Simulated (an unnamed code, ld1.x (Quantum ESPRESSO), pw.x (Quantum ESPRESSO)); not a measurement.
## From atom to crystal: RRKJ potential for niobium

ld1.x (Quantum ESPRESSO) 7.5 input, shortened:

```
&input
   title='Nb', zed=41., rel=1, dft='PBESOL', iswitch=3,
   config='[Kr] 4d2 5s0 5p0'
 /
 &inputp
   pseudotype=2, tm=.false., lloc=0,
   nlcc=.false.
 /
3
5P  2  1   0.00   0.00  3.95  3.95  0.0
4D  3  2   2.00   0.00  2.55  2.55  0.0
5S  1  0   0.00   0.00  2.45  2.45  0.0
 &test
   configts(1)='4d2 5s0 5p0'
 /
```

Atomic tests: cutoffs needed: 21 Ry and 30 Ry (the cutoffs (Ry, on a coarse ladder) from which the occupation-weighted sum of valence levels, in a spherical-Bessel basis at the reference potential, stays within 10 and 1 mRy of its value at 400 Ry); ghost test: no extra level below or beside the all-electron valence levels (p, d, s, f tested) (spherical-Bessel basis up to 400 Ry, 20 bohr box); largest excitation error: +494 meV (all-electron minus pseudo) for 4d3 5s1 5p1, out of 7 test configurations.

Crystal test: fcc Nb in pw.x 7.5, no spin, 14³ k-points, Fermi–Dirac smearing 0.01 Ry, cutoffs 40/160 Ry. The reference is all-electron LAPW (unnamed code) with the same functional, mesh and smearing; V0 and B0 come from Birch–Murnaghan fits to the pressures at five volumes. Errors are pseudo minus all-electron; Δ is the rms difference of the E(V) curves that follow from these fits, minima aligned, over ±6 % about the mean V0. Mesh and smearing are coarse, so the numbers serve the comparison and aren't converged zero-temperature values; the lattice is a test structure that the element need not adopt.

All-electron: a0 = 4.172 Å (V0 = 18.15 Å³/atom), B0 = 173.4 GPa.

Q: How far does the potential miss the all-electron equation of state?

A: mean pressure error (GPa): -20.33. The pressure does not cross zero within the volumes sampled, so no fit is given. The largest radius (3.95 bohr) exceeds half the bond length (2.79 bohr), so the spheres overlap, which is one possible source of error among others. This is a poor potential for the solid.

| V (Å³/atom) | P all-electron (GPa) | P pseudo (GPa) |
| --- | --- | --- |
| 17.222 | 10.03 | -11.89 |
| 17.675 | 4.84 | -16.25 |
| 18.128 | 0.22 | -20.07 |
| 18.581 | -3.89 | -23.42 |
| 19.034 | -7.55 | -26.35 |

Q: At the middle volume, how do free energy and pressure move when the wave cutoff is lowered (ecutrho kept at four times it)?

A:

```csv
cutoff (Ry),shift of F (meV/atom),shift of P (GPa)
18,+933.6,-40.81
24,+42.3,-3.21
32,+6.7,+0.05
```

The run at the middle volume (104 k-points, 10 iterations) took about 6.1 s on one core of a shared host (Neoverse-V2, 96 threads, 742 GiB, load 66).
